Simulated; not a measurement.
Two states of SrFe$_{2}$As$_{2}$

```xyz
5
Lattice="1.9575 3.3905 0.0000 -1.9575 3.3905 0.0000 0.0000 -2.2603 8.2968" Properties=species:S:1:pos:R:3 pbc="T T T"
Fe    0.0000    0.0000    0.0000
Fe    0.0000    2.2603    6.2168
As    0.0000    2.2603    1.2810
As    0.0000    0.0000    4.9781
Sr    0.0000    4.5206    3.1146
```

Method: PBEsol; PAW, plane waves to 420 eV, 5×5×5 Γ-centred mesh, fermi-dirac occupations (width 0.0607 eV), atoms fixed.

State A: Fe1 up, Fe2 up (collinear spin). State B: Fe1 up, Fe2 down (collinear spin).

**Question.** Compare the two self-consistent states.

**Answer.** State A is lower by 18.3 meV an atom at zero smearing; in free energy at this smearing B lies +15.5 meV an atom from A.

```csv
state,free energy (meV/atom),largest moment in a small sphere (μB),net moment (μB/cell),gap on mesh (eV),pressure (GPa),largest force (eV/Å)
A,0.0,3.02,6.20,metal,-5.4,2.48
B,15.5,3.06,0.04,metal,-5.3,2.69
```

Origin: a known structure type with other elements, at an estimated volume, so it need not be a known compound. Caveats: the k mesh is coarse if the cell is a metal; atoms or cell far from equilibrium.

Of two timed runs behind this (inputs of 5 atoms), the shorter took 2.1 min of wall time and the longer 2.2 min, on one thread (processor not recorded). The program was a development build.
